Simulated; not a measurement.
Polymorphs of Ga4AsN3

The calculation used DFT PBE, scalar-relativistic, plane waves, PAW. Settings: cutoff 420 eV, Γ-centred meshes spaced at most about 0.3 Å⁻¹, and about 0.25 Å⁻¹ or finer for metals (2π included), Gaussian smearing. No spin polarisation.

Energies over the elements count from the elements' standard structures at the same level (N₂ as a molecule), with no fitted energy shifts.

All energies are static (0 K, no zero-point motion). Larger cells and other orderings weren't all tried, so the list isn't exhaustive. The zero gap of P-4m2, P-43m may come from the functional, which often closes small gaps. The reference form of As is held partly by dispersion forces, which this level lacks.

Invented guesses were relaxed alike, and ends that match in structure were merged. ΔE counts from the first row. Coordination counts As or N atoms around Ga (for each partner element, those within 1.25 times its shortest distance or 1.15 times the sum of covalent radii, where it is the nearest in units of that sum or under 1.3; a plus sign parts groups by distance over the sum of covalent radii; the shortest distance is added where it exceeds 1.18 times the sum of covalent radii; a slash parts the counts of unlike sites). The ends were matched against large subsets of the Crystallography Open Database and the Materials Project, so a missing match doesn't prove that a structure is unreported.

| # | reached from | type and space group | atoms | Å³/atom | coordination | ΔE (meV/atom) | gap on mesh (eV) | in databases |
| --- | --- | --- | --- | --- | --- | --- | --- | --- |
| 1 | As and N ordered on zinc blende sites | P-4m2 (No. 115) | 8 | 14.2 | Ga 4 | 0 | 0.00 | no match |
| 2 | As and N ordered on zinc blende sites | P-43m (No. 215) | 8 | 14.3 | Ga 4 | 63 | 0.00 | no match |
| 3 | As and N ordered on rock salt sites | P4/mmm (No. 123) | 8 | 12.7 | Ga 4/2+4 | 555 | 0.00 | no match |
| 4 | As and N ordered on rock salt sites | I4/mmm (No. 139) | 8 | 12.5 | Ga 2+4 | 602 | 0.00 | no match |
| 5 | As and N ordered on rock salt sites | Pm-3m (No. 221) | 8 | 12.6 | Ga 2+4/6 from 2.3 Å | 727 | 0.00 | no match |

The lowest: Space group P-4m2 (No. 115), tetragonal, a = 3.424 Å, c = 9.706 Å. Ga on its first site is surrounded by 4 N at 2.01–2.02 Å; Ga on its second site is surrounded by 2 N at 2.02 Å and 2 As at 2.38 Å; around As lie 4 Ga at 2.38 Å; around N on a site of symmetry 2mm lie 4 Ga at 2.02 Å; N on a site of symmetry -4m2 has 4 Ga at 2.01 Å. Its energy over the elements is −0.19 eV/atom. A negative formation energy is needed for stability but isn't enough: competing phases decide. An observed structure of this formula, if there is one, may be missing.

```cif
data_structure
_symmetry_space_group_name_H-M 'P-4m2'
_symmetry_Int_Tables_number 115
_cell_length_a 3.4240
_cell_length_b 3.4240
_cell_length_c 9.7057
_cell_angle_alpha 90.000
_cell_angle_beta 90.000
_cell_angle_gamma 90.000
_cell_volume 113.79
loop_
_atom_site_label
_atom_site_type_symbol
_atom_site_symmetry_multiplicity
_atom_site_Wyckoff_symbol
_atom_site_fract_x
_atom_site_fract_y
_atom_site_fract_z
_atom_site_occupancy
Ga1 Ga 2 g 0.50000 0.00000 0.89093 1
Ga2 Ga 2 g 0.50000 0.00000 0.32989 1
As1 As 1 c 0.50000 0.50000 0.50000 1
N1 N 2 e 0.00000 0.00000 0.21862 1
N2 N 1 b 0.50000 0.50000 0.00000 1
```

The second: Space group P-43m (No. 215), cubic, a = 4.860 Å. Around Ga lie 3 N at 2.05 Å and 1 As at 2.30 Å; As has 4 Ga at 2.30 Å; N has 4 Ga at 2.05 Å. Counting As or N atoms around Ga, the first and the second both have Ga 4. Cells relaxed within their symmetry can be saddle points. Some types were kept out of the candidates beforehand, so the set may lack a known form.
